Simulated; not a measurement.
# CaS in the CsCl-type structure

Level of theory: DFT, PBE, scalar-relativistic, no spin polarisation; plane waves to 420 eV with PAW datasets, 10×10×10 k-mesh, Gaussian smearing of 0.05 eV. The datasets are the program's generated set soft_2.

```yaml
crystal:
  lattice:
    - [3.48945, 0.00000, 0.00000]
    - [0.00000, 3.48945, 0.00000]
    - [0.00000, 0.00000, 3.48945]
  atoms:
    - { symbol: Ca, position: [0.00000, 0.00000, 0.00000] }
    - { symbol: S, position: [0.50000, 0.50000, 0.50000] }
```

The start was a prototype's sites filled with these elements. The Crystallography Open Database lists the compound in space group Fm-3m (rock salt), so this is a trial structure.

The geometry was relaxed with PBE and stays fixed; the gap of the first row includes a band path, the others are on their meshes. A negative pressure means that the level wants a smaller cell.

```csv
level,k-mesh,gap (eV),P (GPa),rough cost (core-min)
PBE,10×10×10,1.35,-0.1,–
PBEsol,10×10×10,1.23,-2.7,0.03
LDA,10×10×10,1.13,-5.0,0.03
PBE with spin–orbit coupling,10×10×10,1.35,-0.1,0.21
```

Problem. Give the gap and the pressure for r²SCAN (10×10×10, 500 eV).

Solution. Gap 1.80 eV, pressure -0.7 GPa; cost of the order of 6 core-seconds.

Problem. What do the gap and the pressure become under HSE06 (6×6×6)?

Solution. Gap 2.27 eV, pressure -0.7 GPa; cost roughly 28 core-seconds.

**Reading the ladder.**

To first order a pressure P at this geometry moves the equilibrium volume by ΔV/V ≈ P/B0, with B0 = 60 GPa from PBE's equation of state: r²SCAN −0.73/59.7 = −1.2 %, about 21.0 Å³/atom; PBEsol −2.67/59.7 = −4.5 %, about 20.3 Å³/atom; LDA −5.00/59.7 = −8.4 %, about 19.5 Å³/atom; HSE06 −0.66/59.7 = −1.1 %, about 21.0 Å³/atom (from 21.24). These are estimates, not relaxations, and those over 6 % overshoot where the cell shrinks, since it stiffens.

The pressures rise from LDA over PBEsol to PBE. The gradient terms favour an uneven density and so weaken the binding; PBEsol's are smaller than PBE's, and LDA has none.

Spin–orbit coupling leaves the gap on the mesh nearly as it is, so the states at the edges carry little orbital momentum on heavy atoms, or both edges shift alike.

HSE06 widens the gap from 1.35 to 2.27 eV (meshes differ): its quarter of short-range exact exchange removes part of the self-interaction that holds occupied states too high in PBE.

Semilocal functionals underestimate band gaps, commonly by a third or more.

The hybrid's mesh is coarser. The hybrid's pressure is less tightly converged. Pressures are a third of the stress tensor's trace; costs are rough, on shared cores (Arm Neoverse V1).
